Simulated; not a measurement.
# ScS (rocksalt): zero-pressure volume and bulk modulus with revPBE + D3(BJ)

One table from this session's results is given with a row withheld; the runs are named, their logs left out.

Computed with an electronic-structure code (DFT revPBE + D3(BJ), scalar-relativistic, plane waves, PAW, unless a step's input says otherwise).

2 further runs of the same task are left out: 1 that didn't finish, 1 set aside as unsound or not needed. Runs told in other sessions of the task aren't counted.

## The structure to begin with

It takes space group Fm-3m (No. 225, cubic). Conventional cell: a = 5.166 Å, b = 5.166 Å, c = 5.166 Å, α = 90.00°, β = 90.00°, γ = 90.00°. Around Sc (site symmetry m-3m) lie 6 S at 2.58 Å. S (site symmetry m-3m) has 6 Sc at 2.58 Å in its first shell of neighbours.

As a file:

```cif
data_structure
_symmetry_space_group_name_H-M 'P 1'
_symmetry_Int_Tables_number 1
_cell_length_a 3.6529
_cell_length_b 3.6529
_cell_length_c 3.6529
_cell_angle_alpha 60.000
_cell_angle_beta 60.000
_cell_angle_gamma 60.000
_cell_volume 34.47
loop_
_atom_site_label
_atom_site_type_symbol
_atom_site_fract_x
_atom_site_fract_y
_atom_site_fract_z
_atom_site_occupancy
Sc1 Sc 0.50000 0.50000 0.50000 1
S1 S 0.00000 0.00000 0.00000 1
```

At PBE, an earlier run found 3.24 GPa for this cell of 17.233 Å³/atom (8×8×8 mesh), a metal on this mesh. The cell is compressed at this level.

The first run:

input.yaml

```yaml
crystal:
  lattice:
    - [0.0, 2.5830005352, 2.5830005352]
    - [2.5830005352, 0.0, 2.5830005352]
    - [2.5830005352, 2.5830005352, 0.0]
  atoms:
    - { symbol: Sc, position: [0.5, 0.5, 0.5] }
    - { symbol: S, position: [0.0, 0.0, 0.0] }
basis:
  ecutwfc: 420
  ecutrho_ratio: 4
kpoints:
  mp_grid: { grid: [8, 8, 8] }
hamiltonian:
  xc: revpbe
  dispersion: d3bj
scf:
  occupations: { method: gaussian, width: 0.05 }
output:
  forces: true
  stress: true
  eigenvalues: true
```

The run is started by

```
$ dft run input.yaml --threads 4 --pin off --max-ram 8192MiB --backend cpu --events-out ev --progress --plain --runs-dir out
```

Steps of the session up to this table: At the given cell; Stepping to 16.887 Å³/atom; Stepping to 16.745 Å³/atom; Volume × 0.98 of the new zero; Volume × 1.02 of the new zero; Volume × 0.96 of the new zero; Volume × 1.04 of the new zero.

One table of the session follows, with a row left open; its other results are not shown here.

It belongs to the step «Energy and pressure against volume». 

| volume (Å³/atom) | energy (meV/atom) | pressure (GPa) |
| --- | --- | --- |
| 16.075 | 10.02 | 4.97 |
| 16.410 | ? | ? |
| 16.745 | 0.00 | 0.00 |
| 17.080 | 2.26 | -2.12 |
| 17.415 | 8.74 | -4.02 |

**Question.** Estimate the row for volume (Å³/atom) = 16.410.

Worked estimate for «energy (meV/atom)». A straight line through the neighbours (16.075, 10.02) and (16.745, 0.00) gives 10.02 + (0.00 − 10.02) × (16.410 − 16.075) / (16.745 − 16.075) = 5.01; a parabola fitted to 3 rows on both sides gives 2.59.

The run gave: energy (meV/atom): 2.42; pressure (GPa): 2.35. In «energy (meV/atom)» the line misses by +2.59 and the parabola by +0.17.

Run times: 8 of the runs behind this (inputs of 2 atoms) took 0.38 to 0.45 s of wall time each (median 0.42 s), on 4 threads of Arm Neoverse V2. Among them: PBE single point, 0.38 s. The hosts were shared, so the times are rough. The program was a development build.
